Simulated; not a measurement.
input.yaml:

```yaml
crystal:
  lattice:
    - [0.0, 3.7757700582, 3.7757700582]
    - [3.7757700582, 0.0, 3.7757700582]
    - [3.7757700582, 3.7757700582, 0.0]
  atoms:
    - { symbol: La, position: [0.75, 0.75, 0.75] }
    - { symbol: La, position: [0.5, 0.5, 0.5] }
    - { symbol: Hg, position: [0.0, 0.0, 0.0] }
    - { symbol: Hg, position: [0.25, 0.25, 0.25] }
basis:
  ecutwfc: 420
  ecutrho_ratio: 4
kpoints:
  mp_grid: { grid: [8, 8, 8] }
hamiltonian:
  xc: pbesol
scf:
  occupations: { method: gaussian, width: 0.05 }
output:
  forces: true
  stress: true
  eigenvalues: true
  write_density: true
  write_potential: true
  elf: true
  volumetric_format: npy
```

Launched as:
```sh
dft run input.yaml --threads 4 --pin off --max-ram 4096MiB --backend cpu --events-out ev --progress --plain --runs-dir out
```

The start was a prototype's sites filled with these elements. The Crystallography Open Database lists the compound in space group Pm-3m, so this is a trial structure.

What the program printed, in part:

```
Pseudopotentials: kind: paw
Pseudopotential: La, paw, valence charge 11, recommended cutoff 420 eV (normal), La.paw
Pseudopotential: Hg, paw, valence charge 20, recommended cutoff 420 eV (normal), Hg.paw
Crystal: 4 atoms, lattice volume = 107.658 Å³
Basis set: ecut = 420 eV, 2085 PW (Γ), exchange–correlation on 72×72×72 points (8 copies of the dense FFT grid, shifted against one another)
Bands: 38, of which v1, the nominal top of the filled ones, is band 31 counted from 1 (30 counted from 0)
Symmetry: 48 space group operations
Space group: Fd-3m (ITA 227), of the structure as read, at distance tolerance 4.8e-5 Å
k-points: 29 of 512
Initial density: superposition of atomic densities (neutral atoms: chi_scale 0, normalization atom), corrected by the library's trained network
Initial wavefunctions: pseudopotential atomic-orbital guess
Functional: x = pbesol(κ = 0.804, μ = 0.12346), c = pbesol(β = 0.046)
```

SCF trace (energy estimate counted from the last row):
```
iteration   ΔE (eV)  density residual (eV)
        1  -1.9e-03                1.83e-2
        2  -6.5e-04                5.16e-3
        3  -4.2e-05                4.48e-4
        4   6.0e-06                1.30e-5
        5     0.000                1.67e-6
        6     0.000                8.60e-8
```

```
SCF 1 converged in 6 iterations: F = -39659.467666 eV  dr2 = 8.60e-8
SCF converged after 6 iterations
Free energy (F): -39659.467666 eV
E sigma→0 (E₀):  -39659.463888 eV
Entropy (-TS):   -0.007556 eV (-1.889 meV/atom)
Fermi energy:    14.808367 eV
--- Forces (eV/Å), atoms counted from 1 ---
  atom   1  La     0.00000000     0.00000000     0.00000000
  atom   2  La     0.00000000     0.00000000     0.00000000
  atom   3  Hg     0.00000000     0.00000000     0.00000000
  atom   4  Hg     0.00000000     0.00000000     0.00000000
--- Stress (GPa, compression-positive) ---
       -2.065356       0.000000       0.000000
        0.000000      -2.065356       0.000000
        0.000000       0.000000      -2.065356
  P = ⅓ Tr σ = -2.0654 GPa (-20.654 kbar)
--- Band table (eV; the first three rows and the last of 29) ---
  k-point 0: bands = ["-100.8303", "-100.8297", "-49.1903", "-49.1903", "-49.1903", "-49.1819", "-49.1819", "-49.1819", "-18.5995", "-18.0397", "-2.6759", "-2.6759", "-2.6759", "-1.6835", "-1.6835", "-1.6835", "6.9061", "6.9061", "7.1476", "7.1671", "7.1671", "7.1671", "7.6409", "7.6409", "7.6409", "7.7751", "7.7751", "13.6336", "13.7765", "13.7765", "13.7765", "14.6797", "14.6797", "15.8010", "15.8010", "15.8010", "15.8582", "16.0816"]
  k-point 1: bands = ["-100.8303", "-100.8297", "-49.1904", "-49.1904", "-49.1901", "-49.1820", "-49.1818", "-49.1818", "-18.5843", "-18.0563", "-2.6993", "-2.6993", "-2.6832", "-1.6798", "-1.6559", "-1.6559", "6.9481", "6.9481", "7.1330", "7.1512", "7.1512", "7.3045", "7.6264", "7.6264", "7.6592", "7.7794", "7.7794", "12.6735", "13.4815", "13.4815", "14.8796", "15.0066", "15.0904", "15.0904", "15.5982", "15.5982", "15.9923", "16.0744"]
  k-point 2: bands = ["-100.8302", "-100.8298", "-49.1906", "-49.1906", "-49.1898", "-49.1824", "-49.1816", "-49.1816", "-18.5429", "-18.1009", "-2.7513", "-2.7513", "-2.7081", "-1.6600", "-1.5938", "-1.5938", "7.0512", "7.0512", "7.0550", "7.1165", "7.1165", "7.4351", "7.6044", "7.6044", "7.7724", "7.7724", "8.0158", "11.7176", "13.1234", "13.1234", "14.2215", "15.0938", "15.0938", "15.7937", "15.7937", "15.8167", "16.0997", "16.1167"]
  k-point 28: bands = ["-100.8300", "-100.8300", "-49.1914", "-49.1914", "-49.1861", "-49.1861", "-49.1808", "-49.1808", "-18.3257", "-18.3257", "-2.9684", "-2.9684", "-2.1740", "-2.1740", "-1.3546", "-1.3546", "6.9678", "6.9678", "7.0978", "7.0978", "7.3118", "7.3118", "7.4623", "7.4623", "7.8450", "7.8450", "9.6467", "9.6467", "13.4287", "13.4287", "14.9402", "14.9402", "15.2590", "15.2590", "15.8391", "15.8391", "15.9965", "15.9965"]
```

In short (PBEsol): pressure -2.1 GPa, gap on the mesh zero (metallic).

Run time: 5.1 s on 4 threads of Arm Neoverse N1 (shared host), peak memory 0.49 GiB.

For elements this heavy, spin–orbit coupling would shift levels and gaps; it isn't included here.
